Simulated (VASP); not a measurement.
## A VASP 6.6.1 single-point calculation on YN

INCAR

```
IBRION = -1
NELM = 120
EDIFF = 1E-7
ISIF = 2
PREC = Accurate
LREAL = Auto
NSW = 0
LASPH = .TRUE.
ENCUT = 520
LCHARG = .FALSE.
SIGMA = 0.02
NBANDS = 15
LWAVE = .FALSE.
ISMEAR = -1
ADDGRID = .TRUE.
GGA = PE
```

KPOINTS

```
KPOINTS created by Atomic Simulation Environment
0
Gamma
10 10 10
0 0 0
```

POSCAR

```
Y  N
 1.0000000000000000
     0.0000000000000000    2.4480481426657112    2.4480481426657112
     2.4480481426657112    0.0000000000000000    2.4480481426657112
     2.4480481426657112    2.4480481426657112    0.0000000000000000
 Y   N
   1   1
Cartesian
  0.0000000000000000  0.0000000000000000  0.0000000000000000
  2.4480481426657112  2.4480481426657112  2.4480481426657112
```

The recommended PBE PAW datasets give the neutral cell 16 valence electrons.

Command

```
mpirun -np 1 vasp_std
```

OSZICAR

```
N       E                     dE             d eps       ncg     rms          rms(c)
DAV:   1     0.511696912699E+02    0.51170E+02   -0.83375E+03  1434   0.107E+03
DAV:   2    -0.190355912145E+02   -0.70205E+02   -0.63471E+02  1919   0.229E+02
DAV:   3    -0.218807484533E+02   -0.28452E+01   -0.28275E+01  1776   0.385E+01
DAV:   4    -0.219270710603E+02   -0.46323E-01   -0.46314E-01  1698   0.505E+00
DAV:   5    -0.219277344708E+02   -0.66341E-03   -0.66341E-03  1760   0.516E-01    0.307E+01
DAV:   6    -0.184964285389E+02    0.34313E+01   -0.88706E+00  1557   0.246E+01    0.330E+01
DAV:   7    -0.182574247060E+02    0.23900E+00   -0.55075E-01  1803   0.650E+00    0.237E+01
DAV:   8    -0.182555845542E+02    0.18402E-02   -0.25915E-01  2102   0.455E+00    0.996E+00
DAV:   9    -0.182277229741E+02    0.27862E-01   -0.41940E-02  1923   0.210E+00    0.173E+00
DAV:  10    -0.182281522442E+02   -0.42927E-03   -0.46304E-03  1550   0.601E-01    0.417E-01
DAV:  11    -0.182281778756E+02   -0.25631E-04   -0.24992E-04  1852   0.138E-01    0.279E-01
DAV:  12    -0.182281701788E+02    0.76968E-05   -0.18400E-05  1775   0.400E-02    0.693E-02
DAV:  13    -0.182281709435E+02   -0.76472E-06   -0.21478E-06  1487   0.141E-02    0.610E-03
DAV:  14    -0.182281710221E+02   -0.78525E-07   -0.18348E-07  1734   0.356E-03
   1 F= -.18228171E+02 E0= -.18228166E+02  d E =-.104379E-04
```

Standard output (part)

```
POSCAR found type information on POSCAR Y N
 POSCAR found :  2 types and       2 ions
|     You have a (more or less) 'small supercell' and for smaller cells       |
|     it is recommended to use the reciprocal-space projection scheme!        |
|     The real-space optimization is not efficient for small cells and it     |
|     is also less accurate ...                                               |
|     Therefore, set LREAL=.FALSE. in the INCAR file.                         |
 LDA part: xc-table for (Slater+PW92), standard interpolation
 POSCAR, INCAR and KPOINTS ok, starting setup
 WAVECAR not read
 entering main loop
```

From OUTCAR

```
k-points           NKPTS =     47   k-points in BZ     NKDIM =     47   number of bands    NBANDS=     15

   NELECT =      16.0000    total number of electrons

   dimension x,y,z NGX =    28 NGY =   28 NGZ =   28
   dimension x,y,z NGXF=    56 NGYF=   56 NGZF=   56

  energy-cutoff  :      520.00
  volume of cell :       29.34
      direct lattice vectors                 reciprocal lattice vectors
     0.000000000  2.448048143  2.448048143    -0.204244349  0.204244349  0.204244349
     2.448048143  0.000000000  2.448048143     0.204244349 -0.204244349  0.204244349
     2.448048143  2.448048143  0.000000000     0.204244349  0.204244349 -0.204244349

 k-points in reciprocal lattice and weights: KPOINTS created by Atomic Simulation Env
   0.00000000  0.00000000  0.00000000       0.001
   0.10000000  0.00000000  0.00000000       0.008
   0.20000000  0.00000000  0.00000000       0.008
   0.30000000  0.00000000  0.00000000       0.008
   0.40000000  0.00000000  0.00000000       0.008
   0.50000000  0.00000000  0.00000000       0.004
   0.10000000  0.10000000  0.00000000       0.006
   0.20000000  0.10000000  0.00000000       0.024
   ...

 E-fermi :   4.2252

 k-point     1 :       0.0000    0.0000    0.0000
  band No.  band energies     occupation
      1     -36.7232      2.00000
      2     -16.3701      2.00000
      3     -16.3701      2.00000
      4     -16.3701      2.00000
      5      -8.7752      2.00000
      6       4.1271      1.98529
      7       4.1271      1.98529
      8       4.1271      1.98529
      9       7.2613      0.00000
     10       7.2613      0.00000
     11       7.2613      0.00000
     12       8.2404      0.00000
     13       9.2294      0.00000
     14       9.2294      0.00000
     15      14.9475      0.00000

 k-point     2 :       0.1000    0.0000    0.0000
  band No.  band energies     occupation
      1     -36.7122      2.00000
      2     -16.4915      2.00000
      3     -16.3782      2.00000
      4     -16.3782      2.00000
      5      -8.6036      2.00000
      6       3.5027      2.00000
      7       3.7896      2.00000
      8       3.7896      2.00000
      9       7.3363      0.00000
     10       7.5051      0.00000
     11       7.5051      0.00000
     12       8.8206      0.00000
     13       9.7314      0.00000
     14       9.7314      0.00000
     15      15.5905      0.00000

 k-point     3 :       0.2000    0.0000    0.0000
  band No.  band energies     occupation
      1     -36.6832      2.00000
      2     -16.7902      2.00000
      3     -16.3990      2.00000
      4     -16.3990      2.00000
      5      -8.1648      2.00000
      6       2.3020      2.00000
      7       3.1059      2.00000
      8       3.1059      2.00000
      9       7.5564      0.00000
     10       8.1531      0.00000
     11       8.1531      0.00000
     12      10.0339      0.00000
     13      10.9312      0.00000
     14      10.9312      0.00000
     15      17.1105      0.00000

 ...

  Total        0.1486315      0.1486315      0.1486315     -0.0000000      0.0000000     -0.0000000
  in kB        8.1158042      8.1158042      8.1158042     -0.0000000      0.0000000     -0.0000000
  external PRESSURE =       8.1158042 kB  Pullay stress =       0.0000000 kB

 POSITION                                       TOTAL-FORCE (eV/Angst)
 -----------------------------------------------------------------------------------
      0.00000      0.00000      0.00000         0.000000      0.000000      0.000000
      2.44805      2.44805      2.44805        -0.000000     -0.000000     -0.000000
 -----------------------------------------------------------------------------------
    total drift:                                0.000000      0.000000      0.000000

  FREE ENERGIE OF THE ION-ELECTRON SYSTEM (eV)
  ---------------------------------------------------
  free  energy   TOTEN  =       -18.2281710221 eV

  energy  without entropy=      -18.2281605841  energy(sigma->0) =      -18.22816580
```

It converged. Results: gap between bands v and c on the k mesh 0.20 eV; least direct gap on the k mesh 0.59 eV; pressure 0.8 GPa. Band v is the last that the valence electrons fill when counted band by band, and c is the next.

On sound settings PBE gives a gap of 0.20 eV on its mesh and a pressure of 0.8 GPa for the intended cell.

The run took about 96 s on one core of a shared host (Intel Xeon Platinum 8488C) and held 0.35 GiB at most.
